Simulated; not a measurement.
input.yaml

```yaml
crystal:
  lattice:
    - [-2.1729633087, 2.5343684871, 1.3644641838]
    - [2.5343684871, -2.1729633087, 1.3644641838]
    - [2.6494943623, 2.6494943623, -0.7025499378]
  atoms:
    - { symbol: Pt, position: [0.0162919124, 0.9837080876, 1.0] }
    - { symbol: Pt, position: [0.7337080876, 0.2662919124, 0.5] }
hamiltonian:
  xc: lda
  pseudopotentials:
    kind: paw
    paw:
      Pt: "pseudopotentials/Pt.paw"
basis:
  ecutwfc: 420
  fft_grid_basis: typed
kpoints:
  mp_grid: { grid: [14, 14, 10], shift: [0, 0, 0] }
magnetization:
  spin_polarized: false
scf:
  occupations: { method: fermi_dirac, width: 0.1 }
  lower_state_search: "off"
output:
  stress: true
```

and its output:

```
Warning: the record states the generating functional pbe (its physics header spells it `PBE`), which answers neither for hamiltonian.xc's functional nor for the lda family's — results may be inconsistent (PPs are generated against a specific XC)
Engine: dft, x86_64-unknown-linux-gnu
Pseudopotentials: kind: paw
Pseudopotential: Pt, paw, valence charge 18, recommended cutoff 420 eV (normal) 
Functional definition: SPW92
  exchange = slater_x
  correlation = pw_c
Crystal: 2 atoms, lattice volume = 35.231 Å³
Basis set: ecut = 420 eV, 675 PW (Γ)
Bands: 22, of which v1, the nominal top of the filled ones, is band 18 counted from 1 (17 counted from 0)
Symmetry: 4 space group operations
Space group: C2/c (ITA 15), of the structure as read, at distance tolerance 3.3e-5 Å
k-points: 534 of 1960
Non-local potential: Pt, projectors of the file, l = 0: 3, l = 1: 2, l = 2: 2, l = 3: 1
PAW form: soft (Blöchl's): semilocal exchange-correlation on the pseudo side does not see the compensation charge
PAW frozen core: Pt, regenerated for the run's functional, and the local potential with it (the file was generated under x = pbe(κ = 0.804, μ = 0.2195149727645171), c = pbe(β = 0.06672455060314922))
PAW one-centre angular grid: Pt, 590 points (default); XC on 64 Gauss nodes
Initial density: superposition of atomic densities (neutral atoms: chi_scale 0, normalization atom), corrected by the library's trained network
Initial wavefunctions: pseudopotential atomic-orbital guess
Functional: x = slater, c = lda
SCF iter   1: F=—  HF=-24489.354093 eV  |F-HF|=—  |Δ(HF+E_count)|=         —  Δρ=1.24e-2  dr2=2.12e-2  ethr=1.77e-3  ⟨swp⟩=4.9  Hψ=44389  notcnv=0
SCF iter   2: F=—  HF=-24489.351154 eV  |F-HF|=—  |Δ(HF+E_count)|=   2.94e-3  Δρ=6.45e-3  dr2=5.55e-3  ethr=5.90e-5  ⟨swp⟩=2.2  Hψ=20207  notcnv=0
SCF iter   3: F=—  HF=-24489.349704 eV  |F-HF|=—  |Δ(HF+E_count)|=   1.45e-3  Δρ=5.67e-4  dr2=6.52e-5  ethr=1.54e-5  ⟨swp⟩=2.1  Hψ=15789  notcnv=0
SCF iter   4: F=—  HF=-24489.349695 eV  |F-HF|=—  |Δ(HF+E_count)|=   9.63e-6  Δρ=1.14e-4  dr2=4.01e-6  ethr=1.81e-7  ⟨swp⟩=2.3  Hψ=18835  notcnv=0
SCF iter   5: F=—  HF=-24489.349694 eV  |F-HF|=—  |Δ(HF+E_count)|=   4.85e-7  Δρ=2.41e-5  dr2=1.46e-7  ethr=1.11e-8  ⟨swp⟩=2.5  Hψ=17134  notcnv=0
SCF iter   6: F=-24489.349694 eV  HF=-24489.349694 eV  |F-HF|=3.25e-9  |Δ(HF+E_count)|=   1.86e-8  Δρ=5.83e-6  dr2=1.16e-8  ethr=2.78e-10  ⟨swp⟩=4.0  Hψ=38223  notcnv=0
SCF 1 converged in 6 iterations: F = -24489.349694 eV  dr2 = 1.16e-8
SCF converged after 6 iterations
Free energy (F): -24489.349694 eV
Harris-Foulkes:  -24489.349694 eV  (|F-HF|=3.25e-9)
Internal energy: -24489.271010 eV  (E = F + TS)
E sigma→0 (E₀):  -24489.310352 eV
Entropy (-TS):   -0.078684 eV (-39.342 meV/atom)
Fermi energy:    18.724599 eV
--- Per-component energies (eV) ---
  E_band       = -412.413557
  E_kinetic    = 1270.509816
  E_local      = -3439.386316  (includes V_loc(G=0)·N_el)
  E_nonlocal   = 413.752280
  E_hartree    = 1267.024183
  E_xc         = -517.870983
  E_vxc        = -601.673969  (∫ρ·V_xc dr)
  E_paw        = -18354.976492  (= ΣΔE_a)
  E_vpaw       = -589.664503  (= ΣTr[D̂ρ^β])
  E_aug_tail   = 0.000334  (compensation charges beyond the density's cutoff)
  E_ewald      = -5129.251571
  E_core_change = 0.927739  (= ΣΔE_core)
  E_smearing   = -0.078684  (= −TS)
  E_closure    = -0.000000  (closes the sum)
  Σ components = -24489.349694   (vs F -24489.349694, Δ=0.00e0)
--- Stress (GPa, compression-positive) ---
      -22.690169      -1.996266       0.168791
       -1.996266     -22.690169       0.168791
        0.168791       0.168791     -23.504000
  P = ⅓ Tr σ = -22.9614 GPa (-229.614 kbar)
```

The run behind this (2 atoms in its input) took 4.1 s on 2 threads of Intel Xeon 6975P-C (Granite Rapids). The host was shared, and the program was a development build.
